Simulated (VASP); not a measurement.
**BeS in VASP: relaxing the cell with several functionals**

Aim: the equilibrium cell of BeS (zincblende) with r2SCAN, PBEsol and LDA. The results are then set beside those of the unnamed code from the same starts.

Program: VASP 6.6.1. PAW datasets, plane waves, zero pressure. The values are computed, spin-unpolarised, and not measurements.

### Step 1. The cell

The cell comes from an earlier relaxation with PBE in another program.

Space group F-43m (No. 216), cubic; a = 4.876 Å in the conventional setting, 14.49 Å³ an atom. Near Be stand 4 S at 2.11 Å; near S stand 4 Be at 2.11 Å.

The structure in full:

```cif
data_structure
_symmetry_space_group_name_H-M 'P 1'
_symmetry_Int_Tables_number 1
_cell_length_a 3.4479
_cell_length_b 3.4479
_cell_length_c 3.4479
_cell_angle_alpha 60.000
_cell_angle_beta 60.000
_cell_angle_gamma 60.000
_cell_volume 28.98
loop_
_atom_site_label
_atom_site_type_symbol
_atom_site_fract_x
_atom_site_fract_y
_atom_site_fract_z
_atom_site_occupancy
Be1 Be 0.00000 0.00000 0.00000 1
S1 S 0.25000 0.25000 0.25000 1
```

### Step 2. Relaxing with r2SCAN

INCAR

```
ENCUT = 600.000000
SIGMA = 0.020000
EDIFF = 1.00e-07
EDIFFG = -5.00e-03
ALGO = Normal
METAGGA = R2SCAN
PREC = Accurate
IBRION = 2
ISIF = 3
ISMEAR = -1
NBANDS = 11
NELM = 120
NSW = 40
LASPH = .TRUE.
LCHARG = .FALSE.
LWAVE = .FALSE.
LREAL = .FALSE.
```

KPOINTS

```
KPOINTS created by Atomic Simulation Environment
0
Gamma
8 8 8
0 0 0
```

POSCAR

```
Be S
 1.0000000000000000
     0.0000000000000000    2.4380109254056528    2.4380109254056528
     2.4380109254056528    0.0000000000000000    2.4380109254056528
     2.4380109254056528    2.4380109254056528    0.0000000000000000
 Be  S
   1   1
Cartesian
  0.0000000000000000  0.0000000000000000  0.0000000000000000
  1.2190054627028266  1.2190054627028266  1.2190054627028266
```

The run uses the recommended PBE PAW datasets (8 valence electrons a neutral cell).

On the command line:

```bash
$ mpirun -np 1 vasp_std
```

### Step 3. PBEsol: cell and atoms

Changes to INCAR since step 2:

```diff
@@ -4,4 +4,3 @@
 EDIFFG = -5.00e-03
-ALGO = Normal
-METAGGA = R2SCAN
+GGA = PS
 PREC = Accurate
```

KPOINTS is that of step 2.

POSCAR is that of step 2.

### Step 4. Relaxation with LDA

Changes to INCAR since step 3:

```diff
@@ -4,3 +4,3 @@
 EDIFFG = -5.00e-03
-GGA = PS
+GGA = CA
 PREC = Accurate
```

KPOINTS is that of step 3.

POSCAR is that of step 3.

Potentials: the recommended LDA PAW datasets, 8 valence electrons in the neutral cell.

Before running it: what results should come out? Wanted: for each run, a; volume; space group; the unnamed code: volume.

As calculated:

| level | a (Å) | volume (Å³/atom) | space group | unnamed code: volume (Å³/atom) |
| --- | --- | --- | --- | --- |
| r2SCAN | 4.873 | 14.464 | F-43m | 14.425 |
| PBEsol | 4.841 | 14.182 | F-43m | 14.151 |
| LDA | 4.797 | 13.800 | F-43m | 13.793 |

What this shows: The r2SCAN run changed the volume by -0.2 % from its own start of 14.49 Å³/atom. LDA gives the smallest cell and r2SCAN the largest, 4.8 % apart in volume. A measured a is 4.865 Å (300 K; a printed reference work, data compilation); the misses are r2SCAN +0.2 %, PBEsol -0.5 %, LDA -1.4 %. The two programs differ by at most 0.26 % in volume, much less than the spread of the functionals. Each program uses its own PAW datasets and cutoff. LDA means the Perdew–Zunger form in VASP and the Perdew–Wang form in the unnamed code.

**Sources of the measured values.**

From a printed reference work, data compilation, for a bulk crystal of BeS at 300 K: lattice constant a 4.865 Å.

Wall times with 2 atoms in the input: LDA relaxation, 4.1 s; PBEsol relaxation, 4.9 s; r2SCAN relaxation, 30 s. They ran on one MPI rank of Intel Xeon 6975P-C. This isn't a like-for-like benchmark. The hosts were shared with other jobs.
